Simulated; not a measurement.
## Lattice dynamics at Γ of CuScO₂ (ordering on rocksalt)

Perturbation theory with PBEsol on the PBEsol cell, ground state and force constants on an 8×8×8 mesh. Spin-unpolarised throughout. Whether this structure exists isn't addressed.

The symmetry is R-3m (No. 166, trigonal); a = 3.174 Å, c = 14.442 Å in the conventional setting, 10.50 Å³ an atom. Cu is surrounded by 6 O at 2.27 Å; Sc is surrounded by 6 O at 2.12 Å; O is surrounded by 3 Sc at 2.12 Å and 3 Cu at 2.27 Å.

```
CELL_PARAMETERS angstrom
1.58694 0.91622 4.81411
-1.58694 0.91622 4.81411
0.00000 -1.83244 4.81411
ATOMIC_POSITIONS crystal
Cu 0.00000 0.00000 0.00000
Sc 0.50000 0.50000 0.50000
O 0.24056 0.24056 0.24056
O 0.75944 0.75944 0.75944
```

Optical modes without the longitudinal term (negative means imaginary):
```csv
ω (cm⁻¹),degeneracy,"IR intensity, summed over the level ((D/Å)²/amu)"
-122,2,7.49
108,1,1.43
276,2,63.30
337,2,0.00
371,1,21.99
483,1,0.00
```

One optical level at Γ is imaginary (122i cm⁻¹, printed negative), so this structure is unstable at this level. Of the real levels 3 are infrared active, the strongest at 276 cm⁻¹.

ε∞: 6.95 along x and y, 7.15 along z. Born charges, averaged over directions: Cu +1.08, Sc +4.32, O -2.70 e.

For comparison, on the r2SCAN cell the mean ε∞ is 6.02 with r2SCAN (ground state on 8×8×8; least gap 1.36 eV in its run on 10×10×10 and the special points), 6.82 with PBE.

Cost: 8 timed runs behind this took 3.7 s to 3.3 min of wall time each (median 18 s), on 2 threads of Arm Neoverse V2. Of these: PBE band structure (4 atoms), 3.7 s; r2SCAN single point (4 atoms), 7.8 s; PBEsol relaxation (4 atoms), 13 s; PBE relaxation (4 atoms), 17 s; r2SCAN relaxation (4 atoms), 20 s; PBEsol phonon run, 2.2 min. This isn't a like-for-like benchmark. The hosts were shared, and the program was a development build.
